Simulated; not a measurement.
Method: DFT PBE, scalar-relativistic, plane waves, PAW. All cells share a 420 eV cutoff and Γ-centred k meshes spaced at most about 0.3 Å⁻¹ (about 0.25 or finer for metals, 2π included). No spin polarisation.

All energies are static (0 K, no zero-point motion).

Compare these two cells of Sb5O, each relaxed at this level.

A.

```cif
data_structure
_symmetry_space_group_name_H-M 'P-62m'
_symmetry_Int_Tables_number 189
_cell_length_a 6.6628
_cell_length_b 6.6628
_cell_length_c 3.8827
_cell_angle_alpha 90.000
_cell_angle_beta 90.000
_cell_angle_gamma 120.000
_cell_volume 149.27
loop_
_atom_site_label
_atom_site_type_symbol
_atom_site_symmetry_multiplicity
_atom_site_Wyckoff_symbol
_atom_site_fract_x
_atom_site_fract_y
_atom_site_fract_z
_atom_site_occupancy
Sb1 Sb 3 g 0.73237 0.00000 0.50000 1
Sb2 Sb 2 c 0.66667 0.33333 0.00000 1
O1 O 1 a 0.00000 0.00000 0.00000 1
```

B.

```cif
data_structure
_symmetry_space_group_name_H-M 'I4/mmm'
_symmetry_Int_Tables_number 139
_cell_length_a 9.5362
_cell_length_b 9.5362
_cell_length_c 4.1277
_cell_angle_alpha 90.000
_cell_angle_beta 90.000
_cell_angle_gamma 90.000
_cell_volume 375.36
loop_
_atom_site_label
_atom_site_type_symbol
_atom_site_symmetry_multiplicity
_atom_site_Wyckoff_symbol
_atom_site_fract_x
_atom_site_fract_y
_atom_site_fract_z
_atom_site_occupancy
Sb1 Sb 2 b 0.00000 0.00000 0.50000 1
Sb2 Sb 8 j 0.82421 0.50000 0.00000 1
O1 O 2 a 0.00000 0.00000 0.00000 1
```

Task: Which would you expect to be lower, and how large is the difference?

Result: They are level within the accuracy (5 meV/atom apart, with B the lower in these runs). A has space group P-62m (No. 189), 24.9 Å³/atom and no gap on its mesh; B has space group I4/mmm (No. 139), 31.3 Å³/atom and no gap. Counting Sb atoms around O (those within 1.25 times the shortest such distance or 1.15 times the sum of covalent radii; the shortest distance is added where it is long for a bond), A has O 6 from 2.6 Å and B has O 2. Even the lower one lies +0.08 eV/atom against the reference forms of the elements (uncorrected), a margin that errors in the energy of the gaseous reference can exceed. In A, around Sb on a site of symmetry m2m lie 2 O at 2.64 Å and 6 Sb at 3.09–3.14 Å; Sb on a site of symmetry -6 has 6 Sb at 3.14 Å; around O lie 6 Sb at 2.64 Å. In B, around Sb on a site of symmetry 4/mmm lie 2 O at 2.06 Å and 4 Sb at 3.09 Å; around Sb on a site of symmetry m2m lie 5 Sb at 3.09–3.14 Å, 1 Sb at 3.35 Å and 2 O at 3.72 Å; O has 2 Sb at 2.06 Å and 8 Sb at 3.72 Å. Both come from invented guesses.

The k mesh leaves some 4 meV/atom of noise in the energy of each metallic cell. These runs have no spin–orbit coupling, which can matter for Sb. Cells relaxed within their symmetry can be saddle points.
